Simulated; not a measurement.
A relaxation computed with an electronic-structure code, from input to last step.

```yaml
crystal:
  lattice:
    - [2.89299248, -5.01080994, 0.0]
    - [2.89299248, 5.01080994, 0.0]
    - [0.0, 0.0, 9.25757592]
  atoms:
    - { symbol: Hf, position: [0.3301598438, 0.6671358412, 0.1279593148] }
    - { symbol: Hf, position: [0.3349449866, 0.6648804311, 0.6220778359] }
    - { symbol: Hf, position: [0.8356881093, 0.6724070222, 0.6238124356] }
    - { symbol: Hf, position: [0.672020065, 0.3343639529, 0.8740148127] }
    - { symbol: Ir, position: [0.8392079096, 0.1695368982, 0.6241800933] }
    - { symbol: Ir, position: [0.8298418912, 0.6604131262, 0.1245953815] }
    - { symbol: Ir, position: [0.6680297662, 0.3258819111, 0.3758896546] }
    - { symbol: Ir, position: [0.1599669782, 0.3313826101, 0.3774901159] }
    - { symbol: Ir, position: [0.1623667025, 0.3329977905, 0.876133721] }
    - { symbol: Ir, position: [0.663379281, 0.8308030587, 0.8768990824] }
    - { symbol: Ir, position: [0.1634383217, 0.8278193798, 0.3709811446] }
    - { symbol: Ir, position: [0.1756025128, 0.8385916026, 0.8785800083] }
    - { symbol: Pt, position: [0.331187418, 0.1638196757, 0.1242415543] }
    - { symbol: Pt, position: [0.3341713243, 0.1679988935, 0.6246688601] }
    - { symbol: Pt, position: [0.8360165339, 0.1701395002, 0.1251135108] }
    - { symbol: Pt, position: [0.669153004, 0.8399553818, 0.3751766569] }
  symmetry: { detect: false }
basis:
  ecutwfc: 420
kpoints:
  mp_grid: { grid: [3, 3, 2], shift: [0.0, 0.0, 0.5] }
hamiltonian:
  xc: pbesol
scf:
  occupations: { method: gaussian, width: 0.1 }
  lower_state_search: "off"
output:
  forces: true
  stress: true
  eigenvalues: true
relax:
  adjacent_minimum: "off"
  f_tol: 0.04
  max_steps: 50
  cell: { stress_tol: 0.3 }
```

```bash
dft run input.yaml --threads 4 --pin off --max-ram 9216MiB --backend cpu --events-out ev --progress --plain --runs-dir out
```

These are results of DFT PBEsol, scalar-relativistic, plane waves, PAW, not measurements.

Of 8 frames 8 are shown, positions in Å and forces in eV/Å; the SCF threshold varies from step to step. Steps run on the plane waves of an earlier cell, with a Pulay correction in the pressure. The basis is chosen afresh for the last frame, the zero of the energies, and at times for earlier ones too; energy and pressure can step there, also at an unchanged geometry. Where two frames share a geometry here, they differ by under 2 meV/atom and 0.3 GPa.

```xyz
16
Lattice="2.8930 -5.0108 0.0000 2.8930 5.0108 0.0000 0.0000 0.0000 9.2576" Properties=species:S:1:pos:R:3:forces:R:3 pbc="T T T" step=1 free_energy_over_end_meV_per_atom=128.21 pressure_GPa=-18.90
Hf    2.8852    1.6885    1.1846   -0.1742   -0.2518   -0.7095
Hf    2.8925    1.6532    5.7589   -0.4082    0.3571    0.5310
Hf    4.3629   -0.8182    5.7750    0.9534   -0.0045   -1.6107
Hf    2.9115   -1.6919    8.0913   -0.7474   -0.4472    1.8568
Ir    2.9183   -3.3556    5.7784    0.3290    0.4131   -0.1605
Ir    4.3113   -0.8490    1.1535    0.2271    0.0937    0.1460
Ir    2.8754   -1.7144    3.4798    0.0641    0.2189    0.0426
Ir    1.4215    0.8589    3.4946   -0.4797   -0.5712    0.3518
Ir    1.4331    0.8550    8.1109   -0.6786   -0.7845   -0.6173
Ir    4.3227    0.8389    8.1180    0.7246   -0.8249   -0.0913
Ir    2.8677    3.3291    3.4344    0.0974    0.9123    0.6509
Ir    2.9341    3.3221    8.1335   -0.7836    0.8913   -0.2952
Pt    1.4321   -0.8386    1.1502    0.1972    0.4781    0.2357
Pt    1.4528   -0.8327    5.7829    0.1650    0.1308   -0.3533
Pt    2.9108   -3.3366    1.1582    0.1655   -0.1475   -0.2787
Pt    4.3658    0.8559    3.4732    0.3483   -0.4639    0.3017
16
Lattice="2.7704 -4.8010 -0.0024 2.7455 4.7866 -0.0161 -0.0295 -0.0126 8.8619" Properties=species:S:1:pos:R:3:forces:R:3 pbc="T T T" step=2 free_energy_over_end_meV_per_atom=48.19 pressure_GPa=17.55
Hf    2.7344    1.5909    1.0770    0.1561    0.0074   -0.4688
Hf    2.7158    1.5916    5.5388    0.3692   -0.4510    0.5585
Hf    4.1999   -0.8013    5.4201   -0.7512    0.2052    0.2531
Hf    2.7024   -1.6639    7.8506    0.0462    0.2412   -0.5312
Ir    2.7888   -3.1909    5.5225   -0.2638    0.2699   -0.0179
Ir    4.1265   -0.8152    1.1072    0.1903    0.0725    0.3672
Ir    2.7402   -1.6327    3.3222   -0.0621    0.0624   -0.0066
Ir    1.3211    0.7783    3.3575    0.3714    0.0939   -0.0503
Ir    1.2990    0.7493    7.7172    0.1121   -0.1292   -0.3013
Ir    4.1319    0.7240    7.7431   -0.2291    0.1167   -0.1711
Ir    2.7265    3.2238    3.3124    0.4211   -0.3824   -0.1283
Ir    2.7043    3.2118    7.7479   -0.0978   -0.2164   -0.1666
Pt    1.3749   -0.7763    1.1172   -0.0940    0.1268    0.3559
Pt    1.3871   -0.8029    5.5141    0.3484   -0.1405    0.1307
Pt    2.7863   -3.2144    1.0917   -0.0836   -0.3965    0.4475
Pt    4.1606    0.7781    3.3243   -0.4338    0.5200   -0.2688
16
Lattice="2.8326 -4.9134 -0.0033 2.7911 4.8895 -0.0229 -0.0419 -0.0181 9.0678" Properties=species:S:1:pos:R:3:forces:R:3 pbc="T T T" step=3 free_energy_over_end_meV_per_atom=3.81 pressure_GPa=-2.70
Hf    2.7897    1.6238    1.0685   -0.0398   -0.0802   -0.2507
Hf    2.7787    1.6143    5.6799   -0.1867    0.0642    0.3635
Hf    4.2745   -0.8020    5.5352   -0.0323   -0.2273   -0.2044
Hf    2.7178   -1.7277    8.0391    0.0986    0.1268   -0.1146
Ir    2.8465   -3.2494    5.6448   -0.0499   -0.0220   -0.0380
Ir    4.2063   -0.8524    1.1435    0.0834    0.0584    0.1370
Ir    2.8040   -1.6720    3.3899   -0.0310    0.0891    0.0798
Ir    1.3653    0.8126    3.4424   -0.0838   -0.1639    0.0589
Ir    1.2944    0.7471    7.8877   -0.0883   -0.1465   -0.2151
Ir    4.1735    0.7133    7.9135    0.2362   -0.0417   -0.0318
Ir    2.7955    3.2788    3.3739    0.1003    0.1607    0.1824
Ir    2.7135    3.2580    7.9174    0.0192    0.2261   -0.1259
Pt    1.3916   -0.7918    1.1532    0.0310    0.1171    0.1413
Pt    1.4295   -0.8235    5.6450   -0.0395   -0.0263   -0.0719
Pt    2.8466   -3.3182    1.1345    0.0154   -0.1539   -0.0158
Pt    4.2359    0.8181    3.3807   -0.0325    0.0194    0.1038
16
Lattice="2.8217 -4.8977 -0.0052 2.7915 4.8803 0.0118 0.0106 0.0157 9.0306" Properties=species:S:1:pos:R:3:forces:R:3 pbc="T T T" step=4 free_energy_over_end_meV_per_atom=3.10 pressure_GPa=0.02
Hf    2.8142    1.6288    1.0163   -0.0075    0.1237    0.3536
Hf    2.7760    1.6158    5.7439    0.0285    0.0646   -0.2233
Hf    4.2379   -0.8212    5.4774    0.0846    0.0879   -0.0487
Hf    2.7966   -1.6525    8.0285    0.0312   -0.0576   -0.0521
Ir    2.8316   -3.2438    5.6335    0.1976    0.1009   -0.1312
Ir    4.2452   -0.8216    1.1567   -0.0954   -0.1074    0.2494
Ir    2.8029   -1.6589    3.3856   -0.0503   -0.0874    0.0721
Ir    1.3604    0.8134    3.4638    0.0468    0.0815    0.0522
Ir    1.3433    0.7761    7.8781    0.0122   -0.1052   -0.3108
Ir    4.2589    0.7642    7.8857   -0.1239   -0.1407    0.1449
Ir    2.8113    3.3006    3.3919    0.0287   -0.2599    0.1435
Ir    2.7854    3.3184    7.8885   -0.1878   -0.0958    0.1979
Pt    1.4407   -0.7709    1.1904   -0.1007   -0.0758   -0.2637
Pt    1.4121   -0.8303    5.6475    0.2341    0.3020   -0.3400
Pt    2.8729   -3.3156    1.1339   -0.1660    0.1268    0.0693
Pt    4.2102    0.8493    3.3926    0.0683    0.0425    0.0877
16
Lattice="2.8250 -4.9007 -0.0100 2.7731 4.8707 -0.0018 -0.0189 0.0075 9.0564" Properties=species:S:1:pos:R:3:forces:R:3 pbc="T T T" step=5 free_energy_over_end_meV_per_atom=-0.30 pressure_GPa=0.01
Hf    2.7843    1.6232    1.0443   -0.0047   -0.0353   -0.0109
Hf    2.7718    1.6232    5.7409   -0.0070   -0.0988   -0.0161
Hf    4.2334   -0.8225    5.4783    0.0141    0.0765    0.1423
Hf    2.7534   -1.6811    8.0283    0.0371    0.0013    0.0122
Ir    2.8376   -3.2398    5.6328   -0.0339   -0.0458    0.0521
Ir    4.2084   -0.8457    1.1697   -0.0115   -0.0206    0.0040
Ir    2.7859   -1.6644    3.3869   -0.0285   -0.0255   -0.0149
Ir    1.3517    0.8173    3.4566    0.0029   -0.0093    0.0273
Ir    1.3106    0.7590    7.8684    0.0049    0.0105    0.0260
Ir    4.2030    0.7301    7.9142    0.0273    0.0088   -0.0376
Ir    2.7945    3.2709    3.4020    0.0415    0.0429   -0.0673
Ir    2.7288    3.2896    7.9161    0.0045    0.0470   -0.0488
Pt    1.4139   -0.7791    1.1697   -0.0633   -0.0150   -0.0530
Pt    1.4203   -0.8094    5.6348   -0.0140    0.0263    0.0198
Pt    2.8483   -3.3173    1.1313   -0.0441   -0.0130   -0.0111
Pt    4.1967    0.8319    3.3985    0.0742    0.0497   -0.0248
16
Lattice="2.8222 -4.8974 -0.0087 2.7856 4.8763 -0.0014 -0.0161 0.0068 9.0385" Properties=species:S:1:pos:R:3:forces:R:3 pbc="T T T" step=6 free_energy_over_end_meV_per_atom=-0.48 pressure_GPa=-0.04
Hf    2.7843    1.6202    1.0448    0.0219    0.0169   -0.0041
Hf    2.7714    1.6199    5.7194    0.0518    0.0478    0.0365
Hf    4.2523   -0.8053    5.4842   -0.0561   -0.0635   -0.0424
Hf    2.7651   -1.6778    8.0130   -0.0260    0.0008    0.0148
Ir    2.8390   -3.2382    5.6280   -0.0280    0.0796   -0.0295
Ir    4.2113   -0.8423    1.1692   -0.0082    0.0111   -0.0092
Ir    2.7890   -1.6587    3.3836    0.0678    0.0221    0.0293
Ir    1.3588    0.8149    3.4494    0.0227    0.0277   -0.0248
Ir    1.3155    0.7600    7.8584    0.0132   -0.0005   -0.0219
Ir    4.2142    0.7414    7.8970   -0.0226   -0.0203    0.0102
Ir    2.8109    3.2825    3.3930   -0.0503   -0.0486    0.0166
Ir    2.7426    3.2954    7.8941    0.0005   -0.0244    0.0393
Pt    1.4066   -0.7834    1.1597    0.0047    0.0223    0.0045
Pt    1.4247   -0.8083    5.6268    0.0388   -0.0530   -0.0127
Pt    2.8407   -3.3133    1.1296    0.0141   -0.0109    0.0070
Pt    4.2168    0.8433    3.3938   -0.0445   -0.0074   -0.0138
16
Lattice="2.8232 -4.8994 -0.0086 2.7814 4.8753 -0.0012 -0.0157 0.0069 9.0418" Properties=species:S:1:pos:R:3:forces:R:3 pbc="T T T" step=7 free_energy_over_end_meV_per_atom=-0.58 pressure_GPa=0.00
Hf    2.7856    1.6209    1.0444   -0.0021    0.0022   -0.0002
Hf    2.7746    1.6210    5.7266   -0.0008    0.0028   -0.0045
Hf    4.2455   -0.8129    5.4832    0.0013    0.0013   -0.0033
Hf    2.7610   -1.6800    8.0184   -0.0013    0.0007   -0.0067
Ir    2.8379   -3.2371    5.6282    0.0068   -0.0026   -0.0032
Ir    4.2094   -0.8438    1.1696    0.0008   -0.0011    0.0008
Ir    2.7909   -1.6592    3.3839    0.0061    0.0008    0.0064
Ir    1.3588    0.8174    3.4508   -0.0024   -0.0059    0.0005
Ir    1.3153    0.7599    7.8581    0.0054    0.0004    0.0085
Ir    4.2118    0.7357    7.9005   -0.0062    0.0047   -0.0004
Ir    2.8051    3.2784    3.3948   -0.0032    0.0027   -0.0007
Ir    2.7391    3.2935    7.9000   -0.0004   -0.0027   -0.0010
Pt    1.4066   -0.7806    1.1619    0.0001   -0.0006    0.0036
Pt    1.4249   -0.8100    5.6274   -0.0037    0.0017   -0.0044
Pt    2.8431   -3.3163    1.1302    0.0013   -0.0020   -0.0011
Pt    4.2116    0.8407    3.3940   -0.0017   -0.0025    0.0061
16
Lattice="2.8232 -4.8994 -0.0086 2.7814 4.8753 -0.0012 -0.0157 0.0069 9.0418" Properties=species:S:1:pos:R:3:forces:R:3 pbc="T T T" step=8 free_energy_over_end_meV_per_atom=0.00 pressure_GPa=0.03
Hf    2.7856    1.6209    1.0444   -0.0018    0.0022    0.0004
Hf    2.7746    1.6210    5.7266   -0.0004    0.0029   -0.0051
Hf    4.2455   -0.8129    5.4832    0.0011    0.0013   -0.0029
Hf    2.7610   -1.6800    8.0184   -0.0014    0.0008   -0.0073
Ir    2.8379   -3.2371    5.6282    0.0066   -0.0026   -0.0030
Ir    4.2094   -0.8438    1.1696    0.0009   -0.0010    0.0008
Ir    2.7909   -1.6592    3.3839    0.0061    0.0009    0.0062
Ir    1.3588    0.8174    3.4508   -0.0022   -0.0058    0.0002
Ir    1.3153    0.7599    7.8581    0.0055    0.0004    0.0087
Ir    4.2118    0.7357    7.9005   -0.0063    0.0047   -0.0003
Ir    2.8051    3.2784    3.3948   -0.0032    0.0025   -0.0009
Ir    2.7391    3.2935    7.9000   -0.0004   -0.0028   -0.0009
Pt    1.4066   -0.7806    1.1619    0.0000   -0.0006    0.0036
Pt    1.4249   -0.8100    5.6274   -0.0037    0.0016   -0.0043
Pt    2.8431   -3.3163    1.1302    0.0012   -0.0021   -0.0009
Pt    4.2116    0.8407    3.3940   -0.0020   -0.0025    0.0058
```

The run took 69 s on 4 threads of Intel(R) Xeon(R) 6975P-C (Granite Rapids), with other jobs on the host, peak memory 1.4 GiB.

The k mesh is coarse. Spin–orbit coupling is left out, which can shift energies with elements as heavy as these.